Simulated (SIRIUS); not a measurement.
**CuO in SIRIUS: the effect of functional**

CuO:

```
CELL_PARAMETERS angstrom
2.83633 0.00000 0.00000
-1.41816 2.45633 0.00000
0.00000 0.00000 2.76811
ATOMIC_POSITIONS crystal
Cu 0.00000 0.00000 0.00000
O 0.66667 0.33333 0.50000
```

Measurements of this composition are mostly on another form, of space group No. 15.

Alike in all runs:

```yaml
Program: SIRIUS 7.10.0
Task: single point
Potentials_or_basis: PseudoDojo 0.4.1 PBE standard (scalar relativistic)
Cutoff: 1254 eV
Density_cutoff: 5016 eV
k_mesh: 9 × 9 × 8
Occupations: fermi-dirac, width 0.05 eV
Spin: no spin polarisation
```

| functional | pressure (GPa) |
| --- | --- |
| LDA | -16.9 |
| PBE | -1.0 |
| PBEsol | -9.8 |
| RPBE | 4.8 |
| revPBE | 3.2 |
| BLYP | ? |
| PW91 | -1.6 |
| AM05 | -9.7 |
| PBEint | -7.0 |
| B86bPBE | 0.4 |
| EV93PW91 | 26.1 |

Question: What does the run with functional BLYP give?

Answer: Pressure 6.6 GPa.

Caveats: an odd number of electrons without spin polarisation forces a metal; a magnetic or distorted state may lie lower; the run has no spin polarisation; the potentials were made for another functional, which shifts forces and pressure (some runs); the potentials were made for a functional far from this one (some runs).

Run times: 11 timed runs behind this (inputs of 2 atoms) took 51 to 52 s of wall time each (median 51 s), on one thread of Arm Neoverse V1. Among them: PBEint single point, 51 s; PW91 single point, 51 s; PBE single point, 51 s; LDA single point, 52 s. The times give a sense of scale, and aren't a controlled comparison. The hosts were shared with other jobs.
